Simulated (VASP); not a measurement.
# KCl, self-consistent run: which settings are enough?

KCl, P1 (no. 1), 24 atoms in the cell. PBE; PAW potentials K_sv, Cl (PBE set). VASP 6.6.1.

Wanted: energy within 2 meV/atom; forces within 0.01 eV/Å.

What the run is for: forces in a large cell; Cell repeated: 2 × 2 × 3.

Caution: the series after EDIFF ran at its loose choice, so their scatter is partly unfinished convergence.

POSCAR:
```
KCl
1.0
    0.0000000000      6.2929400000      6.2929400000
    6.2929400000      0.0000000000      6.2929400000
    9.4394100000      9.4394100000      0.0000000000
K Cl
12 12
Direct
    0.0032850000     -0.0021110000      0.0000390000
   -0.0051220000      0.0032980000      0.3359560000
    0.0016190000     -0.0015170000      0.6669690000
   -0.0038310000      0.5034400000     -0.0026010000
    0.0009880000      0.4983780000      0.3333910000
    0.0018270000      0.5015200000      0.6667600000
    0.4987200000      0.0018860000     -0.0004110000
    0.4951820000     -0.0008200000      0.3329580000
    0.5034200000      0.0063700000      0.6661070000
    0.4995990000      0.4954670000      0.0030780000
    0.4889320000      0.5058400000      0.3366720000
    0.4964740000      0.5047460000      0.6663970000
    0.2541370000      0.2485230000      0.1650770000
    0.2461000000      0.2563750000      0.5001460000
    0.2481980000      0.2476370000      0.8367710000
    0.2529720000      0.7523550000      0.1605940000
    0.2474440000      0.7494220000      0.5001750000
    0.2444000000      0.7453460000      0.8323600000
    0.7566850000      0.2507960000      0.1612590000
    0.7489030000      0.2509520000      0.4989540000
    0.7495470000      0.2480930000      0.8357040000
    0.7520420000      0.7520700000      0.1649630000
    0.7539620000      0.7425580000      0.4996380000
    0.7483640000      0.7545780000      0.8302690000
```

The series start from Plane-wave cutoff (eV): 300; Projection operators (LREAL): Auto, ROPT -0.00025; Precision mode (PREC): Normal; Electronic threshold (eV): 1e-5; Parallel layout: defaults; Data layout and linear algebra: defaults. Each series keeps the choices made before it, and each single choice may use up half of a tolerance.

## Plane-wave cutoff (eV)

| Plane-wave cutoff (eV) | Energy less reference (meV/atom) | Forces, largest deviation (eV/Å) | SCF iterations |
|---|---|---|---|
| 230 | 8.5 | 0.010 | 14 |
| 260 | 1.3 | 0.004 | 14 |
| 300 | 0.5 | 0.002 | 14 |
| 340 | 0.1 | 0.006 | 14 |
| 420 (reference) | 0.0 | 0.000 | 14 |

Chosen: 420; the next looser run is off by more than half of the tolerance, so convergence isn't shown beyond this value.

## Projection operators (LREAL)

| Projection operators (LREAL) | Energy less reference (meV/atom) | Forces, largest deviation (eV/Å) | SCF iterations | Time (s) |
|---|---|---|---|---|
| Auto, ROPT -0.005 | 1.4 | 0.148 | 14 | 85 |
| Auto, ROPT -0.002 | -1.1 | 0.034 | 14 | 83 |
| Auto, ROPT -0.001 | 0.0 | 0.011 | 14 | 78 |
| Auto, ROPT -0.0005 | 0.2 | 0.005 | 14 | 82 |
| Auto, ROPT -0.00025 | -0.2 | 0.001 | 14 | 99 |
| Auto, ROPT -0.0001 | -0.2 | 0.000 | 14 | 89 |
| False (reference) | 0.0 | 0.000 | 14 | 90 |

Chosen: Auto, ROPT -0.0005, the loosest value from which every tighter one stays within half of the tolerance.

## Precision mode (PREC)

| Precision mode (PREC) | Energy less reference (meV/atom) | Forces, largest deviation (eV/Å) | SCF iterations | Time (s) |
|---|---|---|---|---|
| SingleN | 0.0 | 0.007 | 14 | 81 |
| Normal | 0.0 | 0.006 | 14 | 82 |
| Accurate (reference) | 0.0 | 0.000 | 14 | 150 |

Chosen: Accurate; the one before it in the list is off by more than half of the tolerance.

## Electronic threshold (eV)

| Electronic threshold (eV) | Energy less reference (meV/atom) | Forces, largest deviation (eV/Å) | SCF iterations | Time (s) |
|---|---|---|---|---|
| 0.001 | 0.0 | 0.004 | 11 | 119 |
| 0.0001 | 0.0 | 0.002 | 12 | 123 |
| 1e-5 | 0.0 | 0.001 | 14 | 150 |
| 1e-6 | 0.0 | 0.000 | 16 | 170 |
| 1e-7 (reference) | 0.0 | 0.000 | 19 | 200 |

Chosen: 0.001.

## Parallel layout

| Parallel layout | Energy less reference (meV/atom) | Forces, largest deviation (eV/Å) | SCF iterations |
|---|---|---|---|
| defaults | 0.0 | 0.000 | 11 |
| NCORE=2 | 0.0 | 0.001 | 12 |
| NCORE=4 | 0.0 | 0.001 | 12 |
| NCORE=8 | 0.0 | 0.001 | 12 |
| KPAR=2 | 0.0 | 0.001 | 12 |
| KPAR=2 NCORE=2 | 0.0 | 0.001 | 12 |
| KPAR=4 | 0.0 | 0.001 | 12 |
| KPAR=4 NCORE=2 | 0.0 | 0.001 | 12 |
| NPAR=2 | 0.0 | 0.001 | 12 |

Chosen: defaults.

## Data layout and linear algebra

| Data layout and linear algebra | Energy less reference (meV/atom) | Forces, largest deviation (eV/Å) | SCF iterations |
|---|---|---|---|
| defaults | 0.0 | 0.000 | 11 |
| LPLANE=False | 0.0 | 0.000 | 11 |
| LSCALAPACK=False | 0.0 | 0.000 | 11 |
| LSCALU=True | 0.0 | 0.000 | 11 |

Chosen: defaults.

## All choices together

| Input | Energy less reference (meV/atom) | Forces, largest deviation (eV/Å) |
|---|---|---|
| the program's defaults (naive) | 0.1 | 0.028 |
| chosen settings | 0.2 | 0.006 |
| reference settings throughout | 0.0 | 0.000 |

The chosen settings stay within the tolerance of the reference run, but the reference itself isn't shown to be converged in: Plane-wave cutoff (eV).

## The input

INCAR:
```
SYSTEM = KCl
GGA = PE
ISMEAR = 0
SIGMA = 0.03
LWAVE = .False.
LCHARG = .False.
ISIF = 2
ISYM = 0
PREC = Accurate
LASPH = .True.
LREAL = Auto
ALGO = Normal
EDIFF = 0.001
NELM = 120
GGA_COMPAT = .False.
ENCUT = 420
EFERMI = MIDGAP
ROPT = -0.0005 -0.0005
```

KPOINTS:
```
k-points
0
Gamma
  2 2 2
```

Commands:
```
cat potpaw_PBE.64/K_sv/POTCAR potpaw_PBE.64/Cl/POTCAR > POTCAR
mpirun -np 8 vasp_std > vasp.out
```

Limits: Only the k mesh 2 × 2 × 2 was run, so its error is untested.

The chosen input took VASP 6.6.1 119 s on 8 cores (AMD EPYC 9R14 (Zen 4)), a shared host.

## An input that fails: Gamma-only program on a mesh of k points

VASP's message: You are using the Gamma-point-only version with more than one k-point or some other non-Gamma k-point.

Changes against the starting input:
```
- NELM = 120
+ NELM = 68
- vasp_std
+ vasp_gam
(KPOINTS)
-k-points
+Automatic mesh
+  0 0 0
```
